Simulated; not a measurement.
# La3Tl (antiAuCu3): zero-pressure volume and bulk modulus with RPBE

One table from this session's results is given with a row withheld; the runs are named, their logs left out.

Computed with an electronic-structure code (DFT RPBE, scalar-relativistic, plane waves, PAW, unless a step's input says otherwise).

## The structure to begin with

It takes space group Pm-3m (No. 221, cubic). Conventional cell: a = 5.060 Å, b = 5.060 Å, c = 5.060 Å, α = 90.00°, β = 90.00°, γ = 90.00°. La (site symmetry 4/mmm) has 8 La at 3.58 Å and 4 Tl at 3.58 Å as nearest neighbours. Around Tl (site symmetry m-3m) lie 12 La at 3.58 Å.

Structure file:

```cif
data_structure
_symmetry_space_group_name_H-M 'Pm-3m'
_symmetry_Int_Tables_number 221
_cell_length_a 5.0600
_cell_length_b 5.0600
_cell_length_c 5.0600
_cell_angle_alpha 90.000
_cell_angle_beta 90.000
_cell_angle_gamma 90.000
_cell_volume 129.55
loop_
_atom_site_label
_atom_site_type_symbol
_atom_site_symmetry_multiplicity
_atom_site_Wyckoff_symbol
_atom_site_fract_x
_atom_site_fract_y
_atom_site_fract_z
_atom_site_occupancy
La1 La 3 c 0.00000 0.50000 0.50000 1
Tl1 Tl 1 a 0.00000 0.00000 0.00000 1
```

An earlier run on this cell at PBE gave 0.42 GPa at 32.389 Å³/atom (6×6×6 mesh), a metal on this mesh.

Set-up of the first run:

The input, input.yaml:

```yaml
crystal:
  lattice:
    - [5.0600023955, 0.0, 0.0]
    - [0.0, 5.0600023955, 0.0]
    - [0.0, 0.0, 5.0600023955]
  atoms:
    - { symbol: La, position: [0.0, 0.5, 0.5] }
    - { symbol: La, position: [0.5, 0.5, 0.0] }
    - { symbol: La, position: [0.5, 0.0, 0.5] }
    - { symbol: Tl, position: [0.0, 0.0, 0.0] }
basis:
  ecutwfc: 420
  ecutrho_ratio: 4
kpoints:
  mp_grid: { grid: [6, 6, 6] }
hamiltonian:
  xc: rpbe
scf:
  occupations: { method: gaussian, width: 0.05 }
output:
  forces: true
  stress: true
  eigenvalues: true
```

The run is started by

```bash
$ dft run input.yaml --threads 4 --pin off --max-ram 6144MiB --backend cpu --events-out ev --progress --plain --runs-dir out
```

Steps of the session up to this table: At the given cell; Stepping to 32.816 Å³/atom; Stepping to 34.153 Å³/atom; Volume × 0.98 of the new zero; Volume × 1.02 of the new zero; Volume × 0.96 of the new zero; Volume × 1.04 of the new zero.

One of the session's tables, all rows but one given; the rest of the session is left out.

It belongs to the step «Energy and pressure against volume». 

| volume (Å³/atom) | energy (meV/atom) | pressure (GPa) |
| --- | --- | --- |
| 32.787 | 5.87 | 1.48 |
| 33.470 | 1.37 | 0.70 |
| 34.153 | 0.00 | 0.00 |
| 34.836 | ? | ? |
| 35.519 | 5.42 | -1.21 |

Q: Estimate the row for volume (Å³/atom) = 34.836 from the others.

Worked estimate for «energy (meV/atom)». A straight line through the neighbours (34.153, 0.00) and (35.519, 5.42) gives 0.00 + (5.42 − 0.00) × (34.836 − 34.153) / (35.519 − 34.153) = 2.71; a parabola fitted to 3 rows on both sides gives 1.35.

The run gave: energy (meV/atom): 1.43; pressure (GPa): -0.64. In «energy (meV/atom)» the line misses by +1.28 and the parabola by -0.08.

Wall time of the runs with 4 atoms in the input, where recorded: RPBE single point (7 runs), 1.9 to 2.6 s each; PBE single point, 6.2 s. They ran on 4 threads of Intel Xeon Platinum 8259CL (Skylake/Cascade Lake). The times give a sense of scale, and aren't a controlled comparison. The hosts were shared with other jobs. The program was a development build.
